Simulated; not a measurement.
input.yaml

```yaml
crystal:
  lattice:
    - [3.0195300014, 0.0, 0.0]
    - [-1.5097650007, 2.6149896887, 0.0]
    - [0.0, 0.0, 5.0672526073]
  atoms:
    - { symbol: Au, position: [0.3333333333, 0.6666666667, 0.25] }
    - { symbol: Au, position: [0.6666666667, 0.3333333333, 0.75] }
hamiltonian:
  xc: rpbe
  pseudopotentials:
    kind: paw
    paw:
      Au: "pseudopotentials/Au.paw"
basis:
  ecutwfc: 420
  fft_grid_basis: typed
kpoints:
  mp_grid: { grid: [14, 14, 7], shift: [0, 0, 0] }
magnetization:
  spin_polarized: false
scf:
  occupations: { method: fermi_dirac, width: 0.1 }
  lower_state_search: "off"
output:
  stress: true
```

and its output:

```
Engine: dft, x86_64-unknown-linux-gnu
Pseudopotentials: kind: paw
Pseudopotential: Au, paw, valence charge 19, recommended cutoff 420 eV (normal) 
Functional definition: RPBE
  parameter kappa = 0.804
  parameter beta = 0.06672455060314922
  exchange = rpbe_x(kappa = kappa, mu = beta*pi^2/3)
  correlation = pbe_c(beta = beta)
Crystal: 2 atoms, lattice volume = 40.011 Å³
Basis set: ecut = 420 eV, 761 PW (Γ)
Bands: 23, of which v1, the nominal top of the filled ones, is band 19 counted from 1 (18 counted from 0)
Symmetry: 24 space group operations
Space group: P63/mmc (ITA 194), of the structure as read, at distance tolerance 3.4e-5 Å
k-points: 96 of 1372
Non-local potential: Au, projectors of the file, l = 0: 3, l = 1: 2, l = 2: 2, l = 3: 1
PAW form: soft (Blöchl's): semilocal exchange-correlation on the pseudo side does not see the compensation charge
PAW frozen core: Au, regenerated for the run's functional, and the local potential with it (the file was generated under x = pbe(κ = 0.804, μ = 0.2195149727645171), c = pbe(β = 0.06672455060314922))
PAW one-centre angular grid: Au, 590 points (default); XC on 64 Gauss nodes
Initial density: superposition of atomic densities (neutral atoms: chi_scale 0, normalization atom), corrected by the library's trained network
Initial wavefunctions: pseudopotential atomic-orbital guess
Functional: x = rpbe, c = pbe(β = 0.06672455060314922)
SCF iter   1: F=—  HF=-26326.881128 eV  |F-HF|=—  |Δ(HF+E_count)|=         —  Δρ=4.13e-3  dr2=6.78e-3  ethr=1.77e-3  ⟨swp⟩=4.8  Hψ=8276  notcnv=0
SCF iter   2: F=—  HF=-26326.880936 eV  |F-HF|=—  |Δ(HF+E_count)|=   1.91e-4  Δρ=1.75e-3  dr2=1.07e-3  ethr=1.79e-5  ⟨swp⟩=2.5  Hψ=4032  notcnv=0
SCF iter   3: F=—  HF=-26326.880911 eV  |F-HF|=—  |Δ(HF+E_count)|=   2.50e-5  Δρ=4.48e-4  dr2=3.48e-5  ethr=2.81e-6  ⟨swp⟩=2.0  Hψ=3115  notcnv=0
SCF iter   4: F=—  HF=-26326.880947 eV  |F-HF|=—  |Δ(HF+E_count)|=   3.60e-5  Δρ=6.29e-5  dr2=7.58e-7  ethr=9.15e-8  ⟨swp⟩=2.0  Hψ=3960  notcnv=0
iter 5 did not close the SCF: its close was put off for the readings that it lacked (scf_convergence_deferred on its scf_iter line)
SCF iter   5: F=-26326.880948 eV  HF=-26326.880948 eV  |F-HF|=1.49e-8  |Δ(HF+E_count)|=   6.80e-7  Δρ=1.35e-5  dr2=7.10e-8  ethr=2.00e-9  ⟨swp⟩=2.1  Hψ=3304  notcnv=0
SCF iter   6: F=-26326.880948 eV  HF=-26326.880948 eV  |F-HF|=4.93e-9  |Δ(HF+E_count)|=   3.15e-8  Δρ=3.44e-6  dr2=3.58e-9  ethr=1.87e-10  ⟨swp⟩=2.0  Hψ=7384  notcnv=0
SCF 1 converged in 6 iterations: F = -26326.880948 eV  dr2 = 3.58e-9
SCF converged after 6 iterations
Free energy (F): -26326.880948 eV
Harris-Foulkes:  -26326.880948 eV  (|F-HF|=4.93e-9)
Internal energy: -26326.855147 eV  (E = F + TS)
E sigma→0 (E₀):  -26326.868048 eV
Entropy (-TS):   -0.025801 eV (-12.901 meV/atom)
Fermi energy:    16.686576 eV
--- Per-component energies (eV) ---
  E_band       = -540.318390
  E_kinetic    = 1205.874534
  E_local      = -3884.526082  (includes V_loc(G=0)·N_el)
  E_nonlocal   = 148.268131
  E_hartree    = 1629.840930
  E_xc         = -454.096236
  E_vxc        = -546.804810  (∫ρ·V_xc dr)
  E_paw        = -19442.156242  (= ΣΔE_a)
  E_vpaw       = -722.815399  (= ΣTr[D̂ρ^β])
  E_aug_tail   = 0.002924  (compensation charges beyond the density's cutoff)
  E_ewald      = -5529.968698
  E_core_change = -0.094409  (= ΣΔE_core)
  E_smearing   = -0.025801  (= −TS)
  E_closure    = -0.000000  (closes the sum)
  Σ components = -26326.880948   (vs F -26326.880948, Δ=0.00e0)
--- Stress (GPa, compression-positive) ---
       -7.039867       0.000000       0.000000
        0.000000      -7.039867       0.000000
        0.000000       0.000000      -7.039366
  P = ⅓ Tr σ = -7.0397 GPa (-70.397 kbar)
```

Command:

```sh
dft run input.yaml --threads 2 --pin off --max-ram 5120MiB --backend cpu --events-out ev --progress --plain --runs-dir out
```

On 2 threads of Intel(R) Xeon(R) Platinum 8259CL CPU @ 2.50GHz (Skylake/Cascade Lake) (shared host) this took about 2.6 s of wall time and 4.7 s of CPU time.
